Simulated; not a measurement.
input.yaml

```yaml
crystal:
  lattice:
    - [4.9176504303, 0.0, 0.0]
    - [0.0, 4.9176504303, 0.0]
    - [0.0, 0.0, 4.9176504303]
  atoms:
    - { symbol: Rh, position: [0.0, 0.0, 1.0] }
    - { symbol: Rh, position: [0.5, 0.5, 0.5] }
    - { symbol: Rh, position: [0.25, 0.0, 0.5] }
    - { symbol: Rh, position: [0.75, 0.0, 0.5] }
    - { symbol: Rh, position: [0.5, 0.25, 1.0] }
    - { symbol: Rh, position: [0.5, 0.75, 1.0] }
    - { symbol: Rh, position: [1.0, 0.5, 0.25] }
    - { symbol: Rh, position: [1.0, 0.5, 0.75] }
hamiltonian:
  xc: rpbe
  pseudopotentials:
    kind: paw
    paw:
      Rh: "pseudopotentials/Rh.paw"
basis:
  ecutwfc: 420
  fft_grid_basis: typed
kpoints:
  mp_grid: { grid: [7, 7, 7], shift: [0, 0, 0] }
magnetization:
  spin_polarized: false
scf:
  occupations: { method: fermi_dirac, width: 0.1 }
```

Output

```
Engine: dft, aarch64-unknown-linux-gnu
Pseudopotentials: kind: paw
Pseudopotential: Rh, paw, valence charge 17, recommended cutoff 420 eV (normal) 
Functional definition: RPBE
  parameter kappa = 0.804
  parameter beta = 0.06672455060314922
  exchange = rpbe_x(kappa = kappa, mu = beta*pi^2/3)
  correlation = pbe_c(beta = beta)
Crystal: 8 atoms, lattice volume = 118.925 Å³
Basis set: ecut = 420 eV, 2325 PW (Γ)
Bands: 82, of which v1, the nominal top of the filled ones, is band 68 counted from 1 (67 counted from 0)
Symmetry: 48 space group operations
Space group: Pm-3n (ITA 223), of the structure as read, at distance tolerance 4.9e-5 Å
k-points: 20 of 343
Non-local potential: Rh, projectors of the file, l = 0: 3, l = 1: 2, l = 2: 2, l = 3: 1
PAW form: soft (Blöchl's): semilocal exchange-correlation on the pseudo side does not see the compensation charge
PAW frozen core: Rh, regenerated for the run's functional, and the local potential with it (the file was generated under x = pbe(κ = 0.804, μ = 0.2195149727645171), c = pbe(β = 0.06672455060314922))
PAW one-centre angular grid: Rh, 590 points (default); XC on 64 Gauss nodes
Initial density: superposition of atomic densities (neutral atoms: chi_scale 0, normalization atom), corrected by the library's trained network
Initial wavefunctions: pseudopotential atomic-orbital guess
Functional: x = rpbe, c = pbe(β = 0.06672455060314922)
SCF iter   1: F=—  HF=-51281.000964 eV  |F-HF|=—  |Δ(HF+E_count)|=         —  Δρ=1.47e-2  dr2=1.21e-1  ethr=1.77e-3  ⟨swp⟩=5.2  Hψ=5125  notcnv=0  defer=30
SCF iter   2: F=—  HF=-51280.988763 eV  |F-HF|=—  |Δ(HF+E_count)|=   1.22e-2  Δρ=5.80e-3  dr2=1.98e-2  ethr=8.91e-5  ⟨swp⟩=1.9  Hψ=2112  notcnv=0  defer=33
SCF iter   3: F=—  HF=-51280.987130 eV  |F-HF|=—  |Δ(HF+E_count)|=   1.63e-3  Δρ=1.13e-3  dr2=5.02e-4  ethr=1.46e-5  ⟨swp⟩=2.8  Hψ=2717  notcnv=0  defer=33
SCF iter   4: F=—  HF=-51280.987315 eV  |F-HF|=—  |Δ(HF+E_count)|=   1.85e-4  Δρ=1.41e-4  dr2=1.46e-5  ethr=3.69e-7  ⟨swp⟩=2.6  Hψ=2972  notcnv=0  defer=33
SCF iter   5: F=—  HF=-51280.987317 eV  |F-HF|=—  |Δ(HF+E_count)|=   2.82e-6  Δρ=5.17e-5  dr2=2.95e-6  ethr=1.07e-8  ⟨swp⟩=1.0  Hψ=1598  notcnv=0  defer=33
SCF iter   6: F=—  HF=-51280.987317 eV  |F-HF|=—  |Δ(HF+E_count)|=   7.10e-8  Δρ=1.84e-5  dr2=1.30e-7  ethr=2.17e-9  ⟨swp⟩=2.8  Hψ=2957  notcnv=0  defer=33
SCF iter   7: F=-51280.987317 eV  HF=-51280.987317 eV  |F-HF|=1.40e-9  |Δ(HF+E_count)|=   1.04e-8  Δρ=4.25e-6  dr2=6.53e-9  ethr=7.35e-11  ⟨swp⟩=2.0  Hψ=3081  notcnv=0
SCF 1 converged in 7 iterations: F = -51280.987317 eV  dr2 = 6.53e-9
SCF converged after 7 iterations
Free energy (F): -51280.987317 eV
Harris-Foulkes:  -51280.987317 eV  (|F-HF|=1.40e-9)
Internal energy: -51280.426823 eV  (E = F + TS)
E sigma→0 (E₀):  -51280.707070 eV
Entropy (-TS):   -0.560495 eV (-70.062 meV/atom)
Fermi energy:    20.355979 eV
--- Per-component energies (eV) ---
  E_band       = -916.574043
  E_kinetic    = 4577.737998
  E_local      = -13371.671521  (includes V_loc(G=0)·N_el)
  E_nonlocal   = 2837.164515
  E_hartree    = 4713.870898
  E_xc         = -1771.094066
  E_vxc        = -2219.903069  (∫ρ·V_xc dr)
  E_paw        = -28756.624053  (= ΣΔE_a)
  E_vpaw       = -2167.655238  (= ΣTr[D̂ρ^β])
  E_aug_tail   = 0.007316  (compensation charges beyond the density's cutoff)
  E_ewald      = -19508.985024
  E_core_change = -0.832887  (= ΣΔE_core)
  E_smearing   = -0.560495  (= −TS)
  E_closure    = -0.000000  (closes the sum)
  Σ components = -51280.987317   (vs F -51280.987317, Δ=0.00e0)
```

Command:

```sh
dft run input.yaml --threads 4 --pin off --max-ram 8192MiB --backend cpu --events-out ev --progress --plain --runs-dir out
```

On 4 threads of Arm Neoverse V1 (shared host) this took about 2.5 s of wall time and 9.3 s of CPU time, with 0.54 GiB at the peak.
